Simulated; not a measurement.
Computed with DFT PBE, scalar-relativistic, plane waves, PAW. All cells share a 420 eV cutoff and Γ-centred k meshes spaced at most about 0.3 Å⁻¹ (about 0.25 or finer for metals, 2π included). No spin polarisation.

All energies are static (0 K, no zero-point motion).

Two forms of Be2TeSe2 were relaxed alike.

A. Space group R-3m (No. 166), trigonal, a = 3.597 Å, c = 43.783 Å. Be has 3 Se at 2.08 Å; Te is surrounded by 6 Te at 3.60 Å; Se is surrounded by 3 Be at 2.08 Å.

B. Space group I4/mmm (No. 139), tetragonal, a = 3.464 Å, c = 23.514 Å. Be has 4 Se at 2.23 Å and 4 Be at 2.45 Å; Te is surrounded by 4 Te at 3.46 Å; Se has 4 Be at 2.23 Å.

**Question.** Which form is favoured at zero pressure, and by what margin per atom?

**Answer.** B is lower, by 120 meV/atom. A has space group R-3m (No. 166), 32.7 Å³/atom and no gap on its mesh; B has space group I4/mmm (No. 139), 28.2 Å³/atom and no gap. Counting Se or Te atoms around Be (for each partner element, those within 1.25 times its shortest distance or 1.15 times the sum of covalent radii, where it is the nearest in units of that sum or under 1.3), A has Be 3 and B has Be 4. Both come from invented guesses. The lowest form computed isn't among them: it has space group P-3m1 (No. 164), 26.7 Å³/atom and lies 11 meV/atom below the best shown.

Weakly bound directions are ill-defined at this level, which has no dispersion term (R-3m, I4/mmm), and this can change margins and order among such cells. These runs have no spin–orbit coupling, which can matter for Te. Cells relaxed within their symmetry can be saddle points. Some structure types and database cells were kept out of the candidates from the start, so a known form may be missing.
